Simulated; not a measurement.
HIO: reading a single point

```yaml
crystal:
  lattice:
    - [3.63825, 0.00901, 0.03075]
    - [0.00901, 3.62042, -0.03900]
    - [0.07057, -0.08948, 8.33411]
  atoms:
    - { symbol: I, position: [0.21210, 0.20637, 0.63554] }
    - { symbol: I, position: [0.75719, 0.72512, 0.33373] }
    - { symbol: H, position: [0.25972, 0.28713, 0.23728] }
    - { symbol: H, position: [0.79611, 0.73524, 0.78291] }
    - { symbol: O, position: [0.79233, 0.26779, 0.97309] }
    - { symbol: O, position: [0.28330, 0.73303, 0.00770] }
```

The numbers come from plane-wave PAW DFT: PBE, spin-orbit coupling, 420 eV, 5×5×2 Γ-centred k points, fermi-dirac occupations (width 0.0281 eV). Nothing was relaxed.

The state carries no moments; the state need not be the lowest.

Task: Where is the largest force?

Result: The largest is on I2: 1.18 eV/Å, components (-0.09, -0.59, -1.01). It makes 58° with the line to a nearest neighbour, H3 at 2.52 Å.

Task: Is the cell too large or too small?

Result: The pressure is -8.1 GPa (compression positive), so with the atoms held at these fractions the cell would first shrink; the forces are large, so a full relaxation may end otherwise. The principal stresses -10.0, -9.4, -4.7 GPa differ, so its shape would change too.

Task: Is there a gap?

Result: It is a metal, with about 7.8 states/eV a cell as the mean within 0.25 eV of the Fermi level, mostly O p (62 %) and I p (30 %).

Task: Is it stable against the elements?

Result: 1.63 eV an atom against the elements' usual phases (free molecules for gases, crystals otherwise, with no correction for O₂ or N₂), so at this geometry it isn't bound against them. Relaxing would lower it.

Origin: a known structure type with other elements, at an estimated volume, so it need not be a known compound. Caveats: the k mesh is coarse if the cell is a metal.

Time and hardware: the run behind this (6 atoms in its input) took 42 s of wall time on 2 threads (processor not recorded). The program was a development build.
